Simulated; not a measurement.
Ionic part of the dielectric constant of BBr₃, mode by mode

Level of theory: DFT PBE, scalar-relativistic, plane waves, PAW. Plane waves to 420 eV; Γ-centred k mesh 6×6×4; fixed occupations. No spin polarisation. Phonons by linear response, acoustic sum rule imposed.

Space group P6_3/m (No. 176), hexagonal, a = 7.000 Å, c = 8.106 Å. Around B lie 3 Br at 1.91 Å; around Br lies 1 B at 1.91 Å.

The structure comes from a generated guess, relaxed at this level; another structure or a mixture of phases may lie lower. Modes under 40 cm⁻¹ are poorly fixed. No dispersion correction is applied, so modes and constants that involve weak contacts between layers, chains or molecules come out too soft.

The primitive cell has V = 343.93 Å³ and ε∞,yy = 2.436. Each polar mode adds Δε = (4.92064×10⁷/V)·S/ν² along y, with S its oscillator strength in e²/amu, ν in cm⁻¹ and V in Å³.

Q: From these modes, find each Δε and ε0,yy.
```
ν (cm⁻¹)  S_yy (e²/amu)
  145.64        0.00084
  779.23         0.9524
```

A:
```tsv
ν (cm⁻¹)	Δε
145.64	0.01
779.23	0.22
```

The sum is 0.23, so ε0,yy = 2.67; the run's tensor has 2.67.

Q: Where do the longitudinal modes lie for a wave vector along y?

A: At 145.79, 814.33 cm⁻¹. The Lyddane–Sachs–Teller product Π(ν_LO/ν_TO)² = 1.09 agrees with ε0/ε∞ = 1.09.

Run time: the PBE phonon run behind this took 4.5 min on 3 threads of Arm Neoverse V1, with a peak memory of 3.3 GiB. The command was `dft run input.yaml --threads 3 --pin off --max-ram 7680MiB --backend cpu --events-out ev --progress --plain --runs-dir out`. The host was shared, and the program was a development build.
